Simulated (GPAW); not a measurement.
# WC (Cmmm) in GPAW: convergence with smearing function

Aim: find how far smearing function must go before the results for WC settle, at LDA. This setting moves, with any that are tied to it; all else stays.

Program: GPAW 26.7.0. These are calculated values, not measurements. Logs are shortened: lines on timing, memory, paths and dates and some standing lists are left out, and cuts for length are marked. The log counts tension as positive stress, the text compression.

### 1 The structure

It takes space group Cmmm (No. 65, orthorhombic). The conventional cell has a = 3.281 Å, b = 4.236 Å, c = 4.309 Å, α = 90.00°, β = 90.00°, γ = 90.00°. W (site symmetry mmm) has 4 W at 2.68 Å and 8 C at 2.71 to 3.02 Å as nearest neighbours. Around C (site symmetry mmm) lie 4 C at 2.68 Å and 8 W at 2.71 to 3.02 Å.

The cell was built by a generator and needn't be a form met in nature.

### 2 With smearing function fermi-dirac

The input, run.py:

```python
from ase.dft.bandgap import bandgap
from ase.io import read, write
from ase.units import GPa
from gpaw import GPAW, PW

atoms = read('POSCAR')

calc = GPAW(mode=PW(800),
            xc='LDA',
            kpts={'size': (8, 8, 5), 'gamma': True},
            occupations={'name': 'fermi-dirac', 'width': 0.1},
            nbands=19,
            convergence={'density': 1e-05, 'energy': 1e-05},
            maxiter=100,
            txt='gpaw.txt')
atoms.calc = calc
energy = atoms.get_potential_energy()
forces = atoms.get_forces()
stress = atoms.get_stress()
calc.write('gs.gpw')
write('result.traj', atoms)
print(f'Energy: {energy:.6f} eV')
print('Forces (eV/A):')
print(forces.round(4))
print('Stress (GPa):', (stress / GPa).round(3))
print('Fermi level:', round(calc.get_fermi_level(), 4), 'eV')
print(f'Gap: {bandgap(calc)[0]:.4f} eV, direct: {bandgap(calc, direct=True)[0]:.4f} eV')
```

The input, POSCAR:

```
WC
1.0
    1.6403461100     -2.1180379000      0.0000000000
    1.6403461100      2.1180379000      0.0000000000
    0.0000000000      0.0000000000      4.3094211000
W C
1 1
Direct
    0.5000000000      0.5000000000      0.5000000000
    0.0000000000      0.0000000000      0.0000000000
```

Potentials or basis: the program's PAW data sets (release 1.2.1) made for this functional, pw.

Command:

```bash
$ OMP_NUM_THREADS=1 python run.py
```

Wall time 34 s (1 thread of Arm Neoverse V1, shared host); peak memory 0.18 GiB.

It converged, with:

```yaml
Free_energy: -17.0662 eV
Pressure: -40.9 GPa
Band_gap_on_the_k_mesh: none (metal or under the smearing width)
```

### 3 With smearing function gaussian

run.py: that of step 2 with these lines changed.

```diff
@@ -10,3 +10,3 @@
             kpts={'size': (8, 8, 5), 'gamma': True},
-            occupations={'name': 'fermi-dirac', 'width': 0.1},
+            occupations={'name': 'methfessel-paxton', 'order': 0, 'width': 0.1},
             nbands=19,
```

POSCAR is that of step 2.

Potentials or basis: the program's PAW data sets (release 1.2.1) made for this functional, pw.

Command:

```bash
$ OMP_NUM_THREADS=1 python run.py
```

It took 34 s on 1 thread of Arm Neoverse V1, shared host; peak memory 0.18 GiB.

The run converged. Its results:

```
Free energy            : -17.0394 eV
Pressure               : -40.9 GPa
Band gap on the k mesh : none (metal or under the smearing width)
```

### 4 With smearing function marzari-vanderbilt

run.py: that of step 3 with these lines changed.

```diff
@@ -10,3 +10,3 @@
             kpts={'size': (8, 8, 5), 'gamma': True},
-            occupations={'name': 'methfessel-paxton', 'order': 0, 'width': 0.1},
+            occupations={'name': 'marzari-vanderbilt', 'width': 0.1},
             nbands=19,
```

POSCAR is that of step 3.

Command:

```bash
$ OMP_NUM_THREADS=1 python run.py
```

Run time: 34 s. Hardware: 1 thread of Arm Neoverse V1, shared host; peak memory 0.18 GiB.

It converged, with:

| Item | Value |
| --- | --- |
| Free energy | -17.0330 eV |
| Pressure | -40.9 GPa |
| Band gap on the k mesh | none (metal or under the smearing width) |

### 5 With smearing function methfessel-paxton

run.py: that of step 4 with these lines changed.

```diff
@@ -10,3 +10,3 @@
             kpts={'size': (8, 8, 5), 'gamma': True},
-            occupations={'name': 'marzari-vanderbilt', 'width': 0.1},
+            occupations={'name': 'methfessel-paxton', 'width': 0.1, 'order': 1},
             nbands=19,
```

POSCAR is that of step 4.

Command:

```bash
$ OMP_NUM_THREADS=1 python run.py
```

It took 34 s on 1 thread of Arm Neoverse V1, shared host; peak memory 0.18 GiB.

It converged, with:

- Free energy: -17.0337 eV
- Pressure: -40.9 GPa
- Band gap on the k mesh: none (metal or under the smearing width)

### 6 With smearing function tetrahedron-method

run.py: that of step 5 with these lines changed.

```diff
@@ -10,3 +10,3 @@
             kpts={'size': (8, 8, 5), 'gamma': True},
-            occupations={'name': 'methfessel-paxton', 'width': 0.1, 'order': 1},
+            occupations={'name': 'tetrahedron-method'},
             nbands=19,
```

POSCAR is that of step 5.

Potentials or basis: the program's PAW data sets (release 1.2.1) made for this functional, pw.

Command:

```bash
$ OMP_NUM_THREADS=1 python run.py
```

It took 34 s on 1 thread of Arm Neoverse V1, shared host; peak memory 0.18 GiB.

Results (log left out):

* Free energy: -16.8826 eV
* Pressure: -40.0 GPa
* Band gap on the k mesh: none (metal or under the smearing width)

### 7 With smearing function improved-tetrahedron-method

run.py: that of step 6 with these lines changed.

```diff
@@ -10,3 +10,3 @@
             kpts={'size': (8, 8, 5), 'gamma': True},
-            occupations={'name': 'tetrahedron-method'},
+            occupations={'name': 'improved-tetrahedron-method'},
             nbands=19,
```

POSCAR is that of step 6.

Command:

```bash
$ OMP_NUM_THREADS=1 python run.py
```

Wall time 33 s (1 thread of Arm Neoverse V1, shared host); peak memory 0.18 GiB.

The run converged. Its results:

* Free energy: -17.0435 eV
* Pressure: -40.9 GPa
* Band gap on the k mesh: none (metal or under the smearing width)

### 8 With smearing function fixed

run.py: that of step 7 with these lines changed.

```diff
@@ -10,3 +10,3 @@
             kpts={'size': (8, 8, 5), 'gamma': True},
-            occupations={'name': 'improved-tetrahedron-method'},
+            occupations={'width': 0.0},
             nbands=19,
```

POSCAR is that of step 7.

Potentials or basis: the program's PAW data sets (release 1.2.1) made for this functional, pw.

Command:

```bash
$ OMP_NUM_THREADS=1 python run.py
```

gpaw.txt:

```text
__  _  _
 | _ |_)|_||  |
 |__||  | ||/\| - 26.7.0

Input parameters:
  mode=PW(ecut=800.0),
  convergence={'density': 1e-05, 'energy': 1e-05},
  kpts=MonkhorstPack(size=(8, 8, 5), gamma=True),
  maxiter=100,
  nbands=19,
  occupations=Occupations(width=0.0),
  xc=XC(name='LDA')

Diagonalizing LCAO Hamiltonian
Converting LCAO to pw mode

           W

       C

Atoms  # Å, Bohr magnetons
|   | symbol |        x |        y |        z |    initial magnetic moments |
|---|--------|----------|----------|----------|-----------------------------|
| 0 |      W | 1.640346 | 0.000000 | 2.154711 | ( 0.0000,  0.0000,  0.0000) |
| 1 |      C | 0.000000 | 0.000000 | 0.000000 | ( 0.0000,  0.0000,  0.0000) |

Unit cell  # Å
| periodic |        x |         y |        z |  lengths |     angles |
|----------|----------|-----------|----------|----------|------------|
|      yes | 1.640346 | -2.118038 | 0.000000 | 2.678959 |  90.000000 |
|      yes | 1.640346 |  2.118038 | 0.000000 | 2.678959 |  90.000000 |
|      yes | 0.000000 |  0.000000 | 4.309421 | 4.309421 | 104.486947 |

Number of symmetries: 8
Symmetry operations  # r_c * U_cc + t_c -> r_c
|   | kind |            matrix            |
|---|------|------------------------------|
| 0 |  E   |  1, 0, 0,  0, 1, 0,  0, 0, 1 |
| 1 |  σ   |  1, 0, 0,  0, 1, 0,  0, 0,-1 |
| 2 |  σ   |  0, 1, 0,  1, 0, 0,  0, 0, 1 |
| 3 |  C2  |  0, 1, 0,  1, 0, 0,  0, 0,-1 |
| 4 |  σ   |  0,-1, 0, -1, 0, 0,  0, 0, 1 |
| 5 |  C2  |  0,-1, 0, -1, 0, 0,  0, 0,-1 |
| 6 |  C2  | -1, 0, 0,  0,-1, 0,  0, 0, 1 |
| 7 |  i   | -1, 0, 0,  0,-1, 0,  0, 0,-1 |

BZ-sampling:
  Number of BZ points: 320
  Number of IBZ points: 63

  Monkhorst-Pack size: [8, 8, 5]
  Monkhorst-Pack shift: [0.0625, 0.0625, 0.0]

K-points  # in reciprocal-cell coordinates
|     |                                coordinates |     weight |
|-----|--------------------------------------------|------------|
|   0 | (  0.00000000,   0.00000000,   0.00000000) | 0.00312500 |
|   1 | (  0.00000000,   0.00000000,   0.20000000) | 0.00625000 |
|   2 | (  0.00000000,   0.00000000,   0.40000000) | 0.00625000 |
|   3 | (  0.12500000,  -0.12500000,   0.00000000) | 0.00625000 |
|   4 | (  0.12500000,  -0.12500000,   0.20000000) | 0.01250000 |
|   5 | (  0.12500000,  -0.12500000,   0.40000000) | 0.01250000 |
|   6 | (  0.12500000,   0.00000000,   0.00000000) | 0.01250000 |
|   7 | (  0.12500000,   0.00000000,   0.20000000) | 0.02500000 |
|   8 | (  0.12500000,   0.00000000,   0.40000000) | 0.02500000 |
|   9 | (  0.12500000,   0.12500000,   0.00000000) | 0.00625000 |
| ... |                                            |            |
|  62 | (  0.50000000,   0.50000000,   0.40000000) | 0.00625000 |

Plane wave coefficients: 1557
Cutoff: 800.0 eV

Spin-components: 1 (collinear spins)
Bands:           19
Projectors:      11
Spin-degeneracy: 2
Datatype:        complex128

Parallelization:
  kpt:    1
  domain: 1
  band:   1

Density:
  Valence electrons: 18.0
  Components: 1
  Grid points: [18 18 30]
  Charge: 0.0  # |e|

Potential:
  Grid points: [18 18 30]

species:
  W:
    name:    Tungsten
    Z:       74.0
    valence: 14
    core:    60
    charge:  0.0  # [|e|]
    compensation charges:
      type: gauss
      rc: 0.40  # [Å]
      lmax: 2
    cutoffs:
      filter: 2.36  # [Å]
      core: 3.02  # [Å]
    projectors
    | kind |    occ | energy [eV] | rcut [Å] |
    |------|--------|-------------|----------|
    |   5s |  2.000 |     -79.053 |    1.344 |
    |   6s |  2.000 |      -5.886 |    1.344 |
    |   5p |  6.000 |     -43.417 |    1.355 |
    |   6p |  0.000 |      -1.469 |    1.355 |
    |   5d |  4.000 |      -4.693 |    1.228 |
    |    d |        |      22.518 |    1.228 |

    Using partial waves for W as LCAO basis

  C:
    name:    Carbon
    Z:       6.0
    valence: 4
    core:    2
    charge:  0.0  # [|e|]
    compensation charges:
      type: gauss
      rc: 0.20  # [Å]
      lmax: 2
    cutoffs:
      filter: 1.14  # [Å]
      core: 1.14  # [Å]
    projectors
    | kind |    occ | energy [eV] | rcut [Å] |
    |------|--------|-------------|----------|
    |   2s |  2.000 |     -13.639 |    0.635 |
    |   2p |  2.000 |      -5.414 |    0.635 |
    |    s |        |      13.573 |    0.635 |
    |    p |        |      21.797 |    0.635 |
    |    d |        |       0.000 |    0.635 |

    Using partial waves for C as LCAO basis

Reference energy: -439534.908752  # eV

eigensolver:
  PPCG
  Converge bands: occupied
  niter=2

density mixing:
  MSR1-Mixer
  Pratt-step length: 0.05
  Maximum mixing coefficient: 0.75
  Old densities: 10
  SVD Regularization: 0.005
  Good broyden scale: 1.0
  Trust region scale: 1.0
  Backstep threshold: 4.0
  History deletion threshold: 6.0
  Fourier metric: weight=20.0, sigma=0.015

occupation numbers:
  # Zero width

poisson solver:
  ecut: 6400.0  # eV

xc functional:
  name: None

convergence criteria:
- Maximum integral of absolute [dens]ity change: 1e-05 electrons / valence electron
- Maximum [total energy] change in last 3 cyles: 1e-05 eV / valence electron
- Maximum integral of absolute [eigenst]ate change: 4e-08 eV^2 / valence electron
maximum number of iterations: 100

SCF iterations
|iter     | |      energy | eigst |  dens |
|---------|-|-------------|-------|-------|
|iter:   1| |  -17.455599 | -0.24 |       |
|iter:   2| |  -17.347721 | -2.84 | -1.10 |
|iter:   3| |  -17.104342 | -2.13 | -1.16 |
|iter:   4| |  -17.034003 | -2.38 | -1.42 |
|iter:   5| |  -17.032793 | -3.83 | -2.07 |
|iter:   6| |  -17.033041 | -4.65 | -2.36 |
|iter:   7| |  -17.033032 | -5.74 | -3.13 |
|iter:   8| |  -17.033033c| -7.20 | -3.87 |
|iter:   9| |  -17.033033c| -7.54c| -4.34 |
|iter:  10| |  -17.033033c| -8.36c| -5.02c|

Converged in 10 steps
Energy contributions relative to reference atoms: (reference = -439534.908752)

Energy contributions:
  Kinetic:         -19.179262
  Coulomb:          13.598641
  Zero:             -0.053757
  External:          0.000000
  Xc:              -11.398655
  Entropy:           0.000000
  Spinorbit:         0.000000
  ----------------------------
  Free energy:     -17.033033
  Extrapolated:    -17.033033

dipole moment: (-6.600483, -0.000000, -8.670201)  # |e|*Ang

Fermi level: 8.855
Eigenvalues  # (at kpt = [0.000, 0.000, 0.000])
| band index |      eig [eV] | occ [0-2] |
|------------|---------------|-----------|
|          0 |       -65.564 |     2.000 |
|          1 |       -30.108 |     2.000 |
|          2 |       -29.471 |     2.000 |
|          3 |       -29.193 |     2.000 |
|          4 |        -3.271 |     2.000 |
|          5 |         3.435 |     2.000 |
[... 8 lines left out ...]
|         14 |        20.414 |     0.000 |
|         15 |        23.640 |     0.000 |
|        ... |               |           |
|         18 |        27.217 |     0.000 |

No gap
No difference between direct/indirect transitions

Forces  # eV/Ang
|       x |       y |       z |
|---------|---------|---------|
| 0.00000 | 0.00000 | 0.00000 |  # W    0
| 0.00000 | 0.00000 | 0.00000 |  # C    1

Stress tensor  # eV/Ang^3
|        x |        y |        z |
|----------|----------|----------|
| 0.281679 | 0.000000 | 0.000000 |
| 0.000000 | 0.077082 | 0.000000 |
| 0.000000 | 0.000000 | 0.403980 |

# Writing to gs.gpw (mode='')
```

Run time: 33 s. Hardware: 1 thread of Arm Neoverse V1, shared host; peak memory 0.18 GiB.

Results:

```
Free energy            : -17.0330 eV
Pressure               : -40.7 GPa
Band gap on the k mesh : none (metal or under the smearing width)
```

### 9 Result

| smearing function | energy less the tightest run, at zero smearing (meV/atom) | pressure (GPa) | SCF cycles | CPU time (s) | peak memory (GiB) |
| --- | --- | --- | --- | --- | --- |
| fermi-dirac | -1.84 | -40.86 | 10 | 34 | 0.18 |
| gaussian | -0.37 | -40.88 | 10 | 34 | 0.18 |
| marzari-vanderbilt | 0.01 | -40.88 | 10 | 34 | 0.18 |
| methfessel-paxton | -0.12 | -40.86 | 10 | 34 | 0.18 |
| tetrahedron-method | 75.19 | -39.99 | 10 | 34 | 0.18 |
| improved-tetrahedron-method | -5.21 | -40.91 | 10 | 33 | 0.18 |
| fixed | 0.00 | -40.73 | 10 | 33 | 0.18 |

Not settled before the last step: the energy (to 1 meV/atom), the pressure (to 0.1 GPa). Narrower smearing needs a denser k mesh, so at a fixed mesh the narrowest width isn't the most accurate. The tightest run that finished is the yardstick and may itself not be fully converged.

Caveats: the pressure on the cell as given is tens of GPa.
